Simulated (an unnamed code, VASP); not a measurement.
**Two plane-wave programs on ZnH6**

```
CELL_PARAMETERS angstrom
5.73883 0.00000 0.00000
0.00000 5.73883 0.00000
0.00000 0.00000 5.73883
ATOMIC_POSITIONS crystal
Zn 0.00000 0.00000 0.00000
H 0.06537 0.50000 0.50000
H 0.50000 0.06537 0.50000
H 0.93463 0.50000 0.50000
H 0.50000 0.93463 0.50000
H 0.50000 0.50000 0.06537
H 0.50000 0.50000 0.93463
```

Change from the starting cell: species swapped into the EuB6 type (Pm-3m, No. 221).

Alike in both runs: task relaxation of cell and atoms; functional PBE; k mesh 4 × 4 × 4; occupations gaussian, width 0.02 eV; no spin polarisation.

|  | VASP | unnamed code |
| --- | --- | --- |
| version | VASP 6.6.1 | unnamed code |
| potentials or method | VASP PAW PBE potentials, release 64 (Zn, H) | scalar-relativistic, plane waves, PAW |
| plane-wave cutoff (eV) | 600 | 420 |
| valence electrons in the cell | 18 | 18 |

```csv
,VASP,unnamed code,unnamed code less VASP
"gap on the k mesh at the Fermi level, each at its own relaxed structure (eV)",4.14,4.14,0.000
relaxed volume (Å³/atom),27.00,27.00,+0.002
relaxed cell length with the largest relative difference (Å),5.739,5.739,+0.0001
```

The unnamed code warned: «xc_potential_rough_in_thin_density».

A k mesh can miss the band edges.

Time and hardware:

|  | VASP | unnamed code |
| --- | --- | --- |
| wall time | not given | 1.9 s |
| run on | 1 core | 1 thread |
| processor | Intel Xeon 6975P-C (Granite Rapids) | AMD EPYC 9R45 (Zen 5) |
| launch command | `mpirun -np 1 vasp_std > vasp.out` | `dft run input.yaml --threads 1 --pin off --max-ram 2048MiB --backend cpu --events-out ev --progress --plain --runs-dir out` |

Each run was timed once on a shared host, so it is rough. The unnamed code's time covers its whole relaxation, of 2 steps. The unnamed code was a development build.
